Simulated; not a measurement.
ScBi in the CsCl-type structure

The computed numbers are results of PBE, scalar-relativistic (no spin polarisation) in a plane-wave PAW code at 420 eV, Γ-centred 10×10×10 mesh, 0.05 eV Gaussian smearing. The datasets are the program's generated set soft_2.

```
CELL_PARAMETERS angstrom
3.72544 0.00000 0.00000
0.00000 3.72544 0.00000
0.00000 0.00000 3.72544
ATOMIC_POSITIONS crystal
Sc 0.00000 0.00000 0.00000
Bi 0.50000 0.50000 0.50000
```

The cell came from substitution into a structure type; whether the compound takes it is for experiment to say.

The cell is relaxed to zero pressure at this level.

Path: Γ–X–M–Γ–R–X | R–M, with Γ = (0.000, 0.000, 0.000), X = (0.000, 0.500, 0.000), M = (0.500, 0.500, 0.000), R = (0.500, 0.500, 0.500) in reciprocal vectors of the calculation's cell.

Is it a metal or an insulator, and if it has a gap, where are the band edges on this path?

A metal: bands cross the Fermi level.

Levels between -6 and 6 eV from the Fermi level at the path's named points:
| point | below E_F (eV) | above E_F (eV) |
| --- | --- | --- |
| Γ | -0.42 -0.42 | 0.51 0.51 0.51 1.81 1.81 1.81 2.23 |
| X | -5.46 -0.50 -0.50 -0.04 | 1.82 2.40 4.40 4.73 4.73 |
| M | -3.65 -3.65 -0.84 | 1.11 1.11 1.64 2.45 2.75 3.36 |
| R | -3.56 -3.56 -3.56 | 2.19 2.19 2.19 2.50 2.50 4.04 4.04 4.04 5.26 |

Formal charges Sc³⁺, Bi³⁻ balance and leave closed shells on every ion, yet the run finds no gap: the anions' valence bands overlap the cations' empty bands by 0.7 eV on the mesh. A better functional would shrink the overlap, but with one this large it would likely leave a semimetal or metal.

Run time: 15 s on 2 threads of Arm Neoverse N1, on a shared host, peak memory 0.37 GiB.

These numbers lack spin–orbit coupling. A displaced or strained copy of the relaxed cell lay 2.8 meV/atom lower, so the structure isn't a true minimum at this level, unless the mesh, which matters in a metal, makes it so.
